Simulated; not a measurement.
Theory: DFT PBE, scalar-relativistic, plane waves, PAW. Settings: cutoff 420 eV, Γ-centred meshes spaced at most about 0.3 Å⁻¹, and about 0.25 Å⁻¹ or finer for metals (2π included), Gaussian smearing. No spin polarisation.

Formation energies are uncorrected and refer to the elements' standard structures at the same level (O₂ as a molecule).

These are static total energies at zero pressure. Larger cells and other orderings weren't all tried, so the list isn't exhaustive. The cell is a metal run without spin; a magnetic state may lie lower.

A search for Y3NbO2 gave 5 distinct relaxed structures. Coordination counts O atoms around Nb and Y (those within 1.25 times the shortest such distance or 1.15 times the sum of covalent radii, 1.27 where that leaves under three; the shortest distance is added where it exceeds 1.18 times the sum of covalent radii). Cells relaxed within their symmetry can be saddle points.

**Question.** What is the best candidate for Y3NbO2?

**Answer.** The one with space group P-3m1 (No. 164), reached from: random cell. It has a = 3.913 Å, c = 9.235 Å, 20.4 Å³/atom, no gap on the mesh. Y on a site of symmetry 3m has 3 O at 2.27 Å, 3 Nb at 3.05 Å, 3 Y at 3.43 Å and 6 Y at 3.91 Å; Y on a site of symmetry -3m is surrounded by 2 O at 2.36 Å, 6 Y at 3.43 Å and 6 Y at 3.91 Å; Nb is surrounded by 2 O at 2.26 Å and 6 Y at 3.05 Å; O is surrounded by 1 Nb at 2.26 Å and 4 Y at 2.27–2.36 Å. Its energy over the elements is −1.51 eV/atom. Whether it is stable depends on the other phases of the system, which aren't compared here. An observed structure of this formula, if there is one, may be missing.

```cif
data_structure
_symmetry_space_group_name_H-M 'P-3m1'
_symmetry_Int_Tables_number 164
_cell_length_a 3.9131
_cell_length_b 3.9131
_cell_length_c 9.2353
_cell_angle_alpha 90.000
_cell_angle_beta 90.000
_cell_angle_gamma 120.000
_cell_volume 122.47
loop_
_atom_site_label
_atom_site_type_symbol
_atom_site_symmetry_multiplicity
_atom_site_Wyckoff_symbol
_atom_site_fract_x
_atom_site_fract_y
_atom_site_fract_z
_atom_site_occupancy
Y1 Y 2 d 0.33333 0.66667 0.77885 1
Y2 Y 1 b 0.00000 0.00000 0.50000 1
Nb1 Nb 1 a 0.00000 0.00000 0.00000 1
O1 O 2 c 0.00000 0.00000 0.75538 1
```

**Question.** How much higher is the P-4m2 structure with 19.5 Å³/atom and coordination Y 4, Nb 4 (reached from: Zr2CuSb3 type (P-4m2))?

**Answer.** 0.74 eV/atom. It has no gap on its mesh.

**Question.** How much higher is the P6/mmm structure with 18.3 Å³/atom and coordination Y 4, Nb 6 from 3.8 Å (reached from: LaGe2Ir3 type (P6/mmm))?

**Answer.** 86 meV/atom. It has no gap on its mesh.
